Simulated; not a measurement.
input.yaml

```yaml
crystal:
  lattice:
    - [0.0, 2.0740029033, 2.0740029033]
    - [2.0740029033, 0.0, 2.0740029033]
    - [2.0740029033, 2.0740029033, 0.0]
  atoms:
    - { symbol: Ta, position: [0.0, 0.0, 0.0] }
hamiltonian:
  xc: blyp
  pseudopotentials:
    kind: paw
    paw:
      Ta: "pseudopotentials/Ta.paw"
basis:
  ecutwfc: 420
  fft_grid_basis: typed
kpoints:
  mp_grid: { grid: [14, 14, 14], shift: [0, 0, 0] }
magnetization:
  spin_polarized: false
scf:
  occupations: { method: fermi_dirac, width: 0.1 }
  lower_state_search: "off"
output:
  stress: true
```

Terminal output

```
Engine: dft, x86_64-unknown-linux-gnu
Pseudopotentials: kind: paw
Pseudopotential: Ta, paw, valence charge 13, recommended cutoff 420 eV (normal) 
Functional definition: BLYP
  parameter beta = 0.0042
  parameter a = 0.04918
  parameter b = 0.132
  parameter c = 0.2533
  parameter d = 0.349
  exchange = b88_x(beta = beta)
  correlation = lyp_c(a = a, b = b, c = c, d = d)
Crystal: 1 atoms, lattice volume = 17.843 Å³
Basis set: ecut = 420 eV, 339 PW (Γ), exchange–correlation on 40×40×40 points (8 copies of the dense FFT grid, shifted against one another)
Bands: 11, of which v1, the nominal top of the filled ones, is band 7 counted from 1 (6 counted from 0)
Symmetry: 48 space group operations
Space group: Fm-3m (ITA 225), of the structure as read, at distance tolerance 2.6e-5 Å
k-points: 104 of 2744
Non-local potential: Ta, projectors of the file, l = 0: 3, l = 1: 2, l = 2: 2, l = 3: 1
PAW form: soft (Blöchl's): semilocal exchange-correlation on the pseudo side does not see the compensation charge
PAW frozen core: Ta, regenerated for the run's functional, and the local potential with it (the file was generated under x = pbe(κ = 0.804, μ = 0.2195149727645171), c = pbe(β = 0.06672455060314922))
PAW one-centre angular grid: Ta, 590 points (default); XC on 64 Gauss nodes
Initial density: superposition of atomic densities (neutral atoms: chi_scale 0, normalization atom), corrected by the library's trained network
Initial wavefunctions: pseudopotential atomic-orbital guess
Functional: x = b88, c = lyp
SCF iter   1: F=—  HF=-9955.818751 eV  |F-HF|=—  |Δ(HF+E_count)|=         —  Δρ=7.84e-3  dr2=1.16e-2  ethr=1.77e-3  ⟨swp⟩=5.1  Hψ=6452  notcnv=0
SCF iter   2: F=—  HF=-9955.815612 eV  |F-HF|=—  |Δ(HF+E_count)|=   3.14e-3  Δρ=2.75e-3  dr2=8.87e-4  ethr=8.90e-5  ⟨swp⟩=1.4  Hψ=2096  notcnv=0
SCF iter   3: F=—  HF=-9955.815854 eV  |F-HF|=—  |Δ(HF+E_count)|=   2.42e-4  Δρ=7.75e-4  dr2=4.40e-5  ethr=6.83e-6  ⟨swp⟩=2.2  Hψ=1382  notcnv=0
SCF iter   4: F=—  HF=-9955.815912 eV  |F-HF|=—  |Δ(HF+E_count)|=   5.80e-5  Δρ=6.39e-5  dr2=2.22e-7  ethr=3.38e-7  ⟨swp⟩=2.1  Hψ=1436  notcnv=0
iter 5 did not close the SCF: its close was put off for the readings that it lacked (scf_convergence_deferred on its scf_iter line)
SCF iter   5: F=-9955.815913 eV  HF=-9955.815913 eV  |F-HF|=2.04e-9  |Δ(HF+E_count)|=   7.05e-7  Δρ=7.69e-6  dr2=4.44e-9  ethr=1.71e-9  ⟨swp⟩=2.4  Hψ=1615  notcnv=0
SCF iter   6: F=-9955.815913 eV  HF=-9955.815913 eV  |F-HF|=4.73e-11  |Δ(HF+E_count)|=   2.59e-9  Δρ=8.85e-7  dr2=3.86e-11  ethr=3.42e-11  ⟨swp⟩=1.8  Hψ=3398  notcnv=0
SCF 1 converged in 6 iterations: F = -9955.815913 eV  dr2 = 3.86e-11
SCF converged after 6 iterations
Free energy (F): -9955.815913 eV
Harris-Foulkes:  -9955.815913 eV  (|F-HF|=4.73e-11)
Internal energy: -9955.775607 eV  (E = F + TS)
E sigma→0 (E₀):  -9955.795760 eV
Entropy (-TS):   -0.040306 eV (-40.306 meV/atom)
Fermi energy:    19.772706 eV
--- Per-component energies (eV) ---
  E_band       = -94.093500
  E_kinetic    = 367.606725
  E_local      = -544.146903  (includes V_loc(G=0)·N_el)
  E_nonlocal   = 14.756049
  E_hartree    = 190.212245
  E_xc         = -215.293219
  E_vxc        = -200.250836  (∫ρ·V_xc dr)
  E_paw        = -8424.228546  (= ΣΔE_a)
  E_vpaw       = -112.483156  (= ΣTr[D̂ρ^β])
  E_aug_tail   = 0.000181  (compensation charges beyond the density's cutoff)
  E_ewald      = -1344.916831
  E_core_change = 0.234691  (= ΣΔE_core)
  E_smearing   = -0.040306  (= −TS)
  E_closure    = 0.000000  (closes the sum)
  Σ components = -9955.815913   (vs F -9955.815913, Δ=0.00e0)
--- Stress (GPa, compression-positive) ---
       17.380342       0.000000       0.000000
        0.000000      17.380342      -0.000000
        0.000000       0.000000      17.380342
  P = ⅓ Tr σ = 17.3803 GPa (173.803 kbar)
```

Cost: the BLYP equation of state behind this needed 1.1 s of wall time on 2 threads of Intel Xeon Platinum 8259CL (Skylake/Cascade Lake). The host was shared with other jobs. The program was a development build.
